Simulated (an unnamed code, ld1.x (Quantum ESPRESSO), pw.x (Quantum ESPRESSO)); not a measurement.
Al (Z = 13): does the RRKJ potential hold in the solid?

| Quantity | Value |
| --- | --- |
| Element | Al (Z = 13) |
| Generator | ld1.x (Quantum ESPRESSO) 7.5 |
| Type | norm-conserving RRKJ (Kleinman–Bylander form) |
| Functional | PBE |
| Relativity | scalar-relativistic |
| Frozen core | [Ne] |
| Valence charge | 3 |
| Reference configuration | 3s2 3p1 |
| Partial waves | 3s (bound): rc 1.85 bohr; 3p (bound): rc 2.50 bohr; 3d channel at 0.4 Ry: rc 2.45 bohr |
| Local potential | all-electron potential smoothed inside 2.10 bohr (lloc = -1) |
| Core correction | a·sin(br)/r model core, default radius (core density twice the valence density) |
| rho0 | 0.01 |

Crystal test: diamond Al in pw.x 7.5, no spin, 8³ k-points, Fermi–Dirac smearing 0.01 Ry, cutoffs 50/200 Ry. The reference is all-electron LAPW (unnamed code) with the same functional, mesh and smearing; V0 and B0 come from Birch–Murnaghan fits to the pressures at five volumes. Errors are pseudo minus all-electron; Δ is the rms difference of the E(V) curves that follow from these fits, minima aligned, over ±6 % about the mean V0. Mesh and smearing are coarse, so the numbers serve the comparison and aren't converged zero-temperature values; the lattice is a test structure that the element need not adopt.

```
V (Å³/atom)  P all-electron (GPa)  P pseudo (GPa)
     26.322                  2.08            1.69
     27.014                  0.96            0.62
     27.707                 -0.02           -0.34
     28.400                 -0.88           -1.17
     29.092                 -1.64           -1.90
```

All-electron: a0 = 6.051 Å (V0 = 27.69 Å³/atom), B0 = 36.9 GPa.

Pseudopotential: mean pressure error (GPa): -0.32; a0 (Å): 6.033; a0 error (%): -0.29; B0 error (%): +0.3; Δ (meV/atom): 1.9.

Task: At the middle volume, how do free energy and pressure move when the wave cutoff is lowered (ecutrho kept at four times it)?

Result:

| cutoff (Ry) | shift of F (meV/atom) | shift of P (GPa) |
| --- | --- | --- |
| 22 | +84.3 | -0.66 |
| 30 | +35.7 | -0.46 |
| 40 | +5.5 | -0.05 |

The run at the middle volume (29 k-points, 7 iterations) took about 10 s on one core of a shared host (Intel(R) Xeon(R) Platinum 8259CL CPU @ 2.50GHz, 96 threads, 755 GiB, load 59).
